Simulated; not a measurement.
## C started on a P site in zincblende InP, 64 atoms, charge +1

All numbers come from an electronic-structure code (PAW, plane waves, no spin–orbit coupling) at the single k point (¼, ¼, ¼) without its symmetry partners. The atoms were relaxed with PBEsol in a fixed cell; other functionals are single points on those atoms unless said otherwise. The valence top and gap of the host come from its small cell on a dense mesh, with the band extrema sought between the mesh points, lined up by the mean potential, PBEsol gap 0.57 eV, r²SCAN gap 1.11 eV. The charge correction uses an assumed dielectric constant of 12.5.

Cell: a = 11.756 Å, b = 11.756 Å, c = 11.756 Å, α = 90.00°, β = 90.00°, γ = 90.00°.

Nearest atoms after relaxation, from the placed atom (for vacancies from the middle of the vacant sites): In at 2.21 Å, In at 2.22 Å, In at 2.22 Å, In at 2.22 Å.

Chemical potentials μ are those of reference phases of the elements at zero temperature by the same functional (the usual solids, diamond for C, grey Sn, and the molecules H2, N2, O2, F2, Cl2, Br2 and S8).

```tsv
functional	E(defect) − E(host) − Σ nμ + q·E_VBM (eV)	monopole (eV)	alignment (eV)	formation energy at E_F = VBM (eV)	moment (μB)	wall time, shared host
PBEsol	3.62	0.14	-0.04	3.72	1.7	7.8 s on NVIDIA GB200 (relaxation)
```

Question: Estimate the formation energy and moment that r²SCAN gives on these atoms.

Answer: 3.81 eV at E_F = VBM (3.71 eV before the monopole term 0.14 eV and the alignment -0.04 eV), moment 2.0 μB.

Question: How does the monopole term follow by hand for this cubic cell?

Answer: q²·α·e²/(4πε₀)/(2εL) with the Madelung constant α = 2.837 and e²/4πε₀ = 14.40 eV·Å: 1 × 2.837 × 14.40 / (2 × 12.5 × 11.756) = 0.14 eV.

r²SCAN one-electron levels near the gap (the ten most localised at most), from the host's valence top, not corrected for the charge's images:

```tsv
level (eV)	spin	filling	atoms sharing it	element of the atom with most weight
-0.25	up	0.99	46.7	spread
-0.25	up	0.99	46.7	spread
-0.16	down	0.01	46.6	spread
-0.16	down	0.01	46.7	spread
```

The charge may sit partly in a band of the host, at the cell's one k point and not at the band edge; then the formation energy is too high and the charge correction doesn't apply as it stands.

All elements are taken at their own reference at once; growth conditions shift these energies, within the limits that competing phases set.

One k point and a cell of this size can leave errors of several tenths of an eV in such numbers.
